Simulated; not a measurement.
Runs of the program on AlCl. It takes space group Fm-3m (No. 225, cubic). Conventional cell: a = 5.697 Å, b = 5.697 Å, c = 5.697 Å, α = 90.00°, β = 90.00°, γ = 90.00°. Around Al (site symmetry m-3m) lie 6 Cl at 2.85 Å. Around Cl (site symmetry m-3m) lie 6 Al at 2.85 Å. The cell was built by a generator and needn't be a form met in nature.

```csv
level,cutoff (eV),gap on the mesh (eV),pressure (GPa),relaxed volume (Å³/atom)
LDA,420,0.17,0.0,24.93
r2SCAN,500,0.72,0.0,28.30
BLYP,420,1.39,0.0,31.69
revPBE,420,(b),0.0,29.68
PBEsol,420,(a),0.0,25.98
RPBE,420,1.03,0.0,30.25
```

Alike in all rows: task relaxation of cell and atoms; potentials or basis built-in PAW; no spin polarisation; cell relaxed; k mesh 8 × 8 × 8; smearing fermi-dirac 0.05 eV.

Question: Fill in the values left out.

Answer: (a) 0.01; (b) 0.91.

Caveats: the plane-wave basis is chosen anew once the cell has moved, so the energies of steps on either side of that aren't comparable; the PAW data sets come from PBE, with cores solved anew for the run's functional, which leaves a small shift of forces and pressure; the volume moved by over 15 % (some runs).

A k mesh can miss the band edges.

Runs at the PBE level aren't shown here.

Wall time of the runs with 2 atoms in the input: LDA cell relaxation, 2.9 s; revPBE cell relaxation, 3.8 s; PBEsol cell relaxation, 4 s; RPBE cell relaxation, 4.2 s; BLYP cell relaxation, 5.7 s; r2SCAN cell relaxation, 8.3 s. They ran on 2 threads of Arm Neoverse V1. This isn't a like-for-like benchmark. The hosts were shared with other jobs. The program was a development build.
